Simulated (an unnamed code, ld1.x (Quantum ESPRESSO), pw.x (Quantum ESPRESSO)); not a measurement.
# gold: does the PAW potential hold in the solid?

* Element: gold
* Generator: ld1.x (Quantum ESPRESSO) 7.5
* Type: PAW
* Functional: PBE
* Relativity: scalar-relativistic
* Frozen core: [Kr] 4d10 4f14
* Valence charge: 19
* Reference configuration: 5s2 5p6 5d9 6s0 6p0 (charge +2)
* Partial waves: 5s (bound): rcut 1.30, rcutus 1.70 bohr; 6s (bound, empty): rcut 1.30, rcutus 1.70 bohr; 5p (bound): rcut 1.40, rcutus 1.50 bohr; 6p (bound, empty): rcut 1.40, rcutus 1.50 bohr; 5d (bound): rcut 1.70, rcutus 1.90 bohr; 5d channel at -0.9 Ry: rcut 1.70, rcutus 1.90 bohr
* Local potential: all-electron potential smoothed inside 1.70 bohr (lloc = -1)
* Core correction: none
* Augmentation charge: BESSEL, radius 1.35 bohr

Atomic tests: configuration tests: 1 of 7 tests not solved or not reliable; lowest eigenvalue of the overlap operator: -1.32 (p channel); it is negative, so in a basis up to 400 Ry S is not positive definite.

Crystal test: bcc Au in pw.x 7.5, no spin, 14³ k-points, Fermi–Dirac smearing 0.01 Ry, cutoffs 70/560 Ry. The lattice is a test structure that the element need not adopt, and mesh and smearing are coarse.

pw.x input:

```
&control
  calculation='scf', prefix='x', pseudo_dir='./', outdir='./tmp', tstress=.true., disk_io='low'
/
&system
  ibrav=0, nat=1, ntyp=1, ecutwfc=70, ecutrho=560, nbnd=18,
  occupations='smearing', smearing='fd', degauss=0.01
/
&electrons
  conv_thr=1e-09, mixing_beta=0.4, electron_maxstep=70
/
ATOMIC_SPECIES
Au 1.0 Au.UPF
CELL_PARAMETERS angstrom
  -1.65114704 1.65114704 1.65114704
  1.65114704 -1.65114704 1.65114704
  1.65114704 1.65114704 -1.65114704
ATOMIC_POSITIONS crystal
Au 0.0000 0.0000 0.0000
K_POINTS automatic
14 14 14 0 0 0
```

```bash
pw.x < Au.scf.in > Au.scf.out
```

How does the run end?

Failed (cdiaghg: S matrix not positive definite). The atomic test gives a lowest overlap eigenvalue of -1.32 in the p channel. The ghost test of this file was not conclusive. Its overlap operator is not positive definite. Atomic configuration tests: 1 of 7 tests not solved or not reliable. The log shows:

```
Message from routine setup:
     using ibrav=0 with symmetry is DISCOURAGED, use correct ibrav instead
     lattice parameter (alat)  =       5.4044  a.u.
     unit-cell volume          =     121.5105 (a.u.)^3
     number of electrons       =        19.00
     number of Kohn-Sham states=           18
     kinetic-energy cutoff     =      70.0000  Ry
     charge density cutoff     =     560.0000  Ry
     scf convergence threshold =      1.0E-09
     Exchange-correlation= SLA  PW   PBX  PBC
     number of k points=   104  Fermi-Dirac smearing, width (Ry)=  0.0100
     iteration #  1     ecut=    70.00 Ry     beta= 0.40
     Error in routine cdiaghg (64):
     S matrix not positive definite
```
